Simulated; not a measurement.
Computed with an electronic-structure code, DFT PBE, scalar-relativistic, plane waves, PAW. All cells share a 420 eV cutoff and Γ-centred k meshes spaced at most about 0.3 Å⁻¹ (about 0.25 or finer for metals, 2π included). No spin polarisation in the final relaxations.

All energies are static (0 K, no zero-point motion).

Two relaxed structures of Ta2AlN3:

A. Space group P-6m2 (No. 187), hexagonal, a = 2.928 Å, c = 8.366 Å. Ta has 6 N at 2.23 Å, 1 Al at 2.73 Å and 7 Ta at 2.90–2.93 Å; around Al lie 6 N at 2.12 Å and 2 Ta at 2.73 Å; N on a site of symmetry -6m2 is surrounded by 6 Ta at 2.23 Å; N on a site of symmetry 3m is surrounded by 3 Al at 2.12 Å and 3 Ta at 2.23 Å.

B. Space group P-62m (No. 189), hexagonal, a = 5.065 Å, c = 2.840 Å. Around Ta lie 6 N at 2.20 Å, 5 Ta at 2.84–2.92 Å and 3 Al at 2.92 Å; around Al lie 6 N at 2.22 Å, 2 Al at 2.84 Å and 6 Ta at 2.92 Å; around N lie 4 Ta at 2.20 Å and 2 Al at 2.22 Å.

Problem. Which placement of the atoms is lower in energy, and by how much?

Solution. A is lower, by 160 meV/atom. The two share one framework of sites and differ in which element sits where. A has Ta and Al ordered on tungsten carbide sites, space group P-6m2 (No. 187), 10.4 Å³/atom and no gap on its mesh; B has Ta and Al ordered on tungsten carbide sites, space group P-62m (No. 189), 10.5 Å³/atom and no gap. Counting N atoms around Al and Ta (those within 1.25 times the shortest such distance or 1.15 times the sum of covalent radii), A and B both have Ta 6, Al 6. Both come from invented guesses.

These runs have no spin–orbit coupling, which can matter for Ta. Cells relaxed within their symmetry can be saddle points.

Of two of the runs behind this (PBE cell relaxation; inputs of 6 atoms), the shorter took 28 s of wall time and the longer 60 s, on one thread of Intel Xeon 6975P-C (Granite Rapids). Launch command: `dft run input.yaml --threads 1 --pin off --max-ram 2560MiB --backend cpu --events-out ev --progress --plain --runs-dir out`. The hosts were shared, and the program was a development build.
